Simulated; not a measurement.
All numbers below come from DFT PBE, scalar-relativistic, plane waves, PAW. All cells share a 420 eV cutoff and Γ-centred k meshes spaced at most about 0.3 Å⁻¹ (about 0.25 or finer for metals, 2π included). No spin polarisation.

Temperature and zero-point effects are left out.

Question: Order these relaxed structures of LaTa3O by energy, lowest first, with the energy over the lowest of them.
A.

```
La Ta O
1.0
     4.48711    0.00000    0.00000
     0.00000    4.48711    0.00000
     0.00000    0.00000    4.48711
La Ta O
1 3 1
Cartesian
  2.2436 2.2436 2.2436
  0.0000 0.0000 2.2436
  0.0000 2.2436 0.0000
  2.2436 0.0000 0.0000
  0.0000 0.0000 0.0000
```

B.

```
La Ta O
1.0
     5.22200    0.00000    0.00000
    -2.61100    4.52239    0.00000
     0.00000    0.00000    4.94560
La Ta O
1 3 1
Direct
  0.00000 0.00000 0.50000
  0.50000 0.00000 0.00000
  0.00000 0.50000 0.00000
  0.50000 0.50000 0.00000
  0.00000 0.00000 0.00000
```

C.

```
La Ta O
1.0
     6.66620    0.00000    0.00000
    -3.33310    5.77310    0.00000
     0.00000    0.00000    4.98222
La Ta O
2 6 2
Direct
  0.33333 0.66667 0.75000
  0.66667 0.33333 0.25000
  0.15569 0.31138 0.25000
  0.84431 0.15569 0.75000
  0.68862 0.84431 0.25000
  0.84431 0.68862 0.75000
  0.15569 0.84431 0.25000
  0.31138 0.15569 0.75000
  0.00000 0.00000 0.00000
  0.00000 0.00000 0.50000
```

Answer: A (0 meV/atom), C (59 meV/atom), B (657 meV/atom). Forms: A antiperovskite type, Pm-3m; C P6_3/mmc; B P6/mmm. Counting La or Ta atoms around O (for each partner element, those within 1.25 times its shortest distance or 1.15 times the sum of covalent radii, where it is the nearest in units of that sum or under 1.3; a plus sign parts groups by distance over the sum of covalent radii): A has O 6; C has O 6; B has O 2+6. All come from invented guesses.

Spin–orbit coupling, which can matter for Ta, is left out. Cells relaxed within their symmetry can be saddle points. Some types were kept out of the candidates beforehand, so the set may lack a known form.
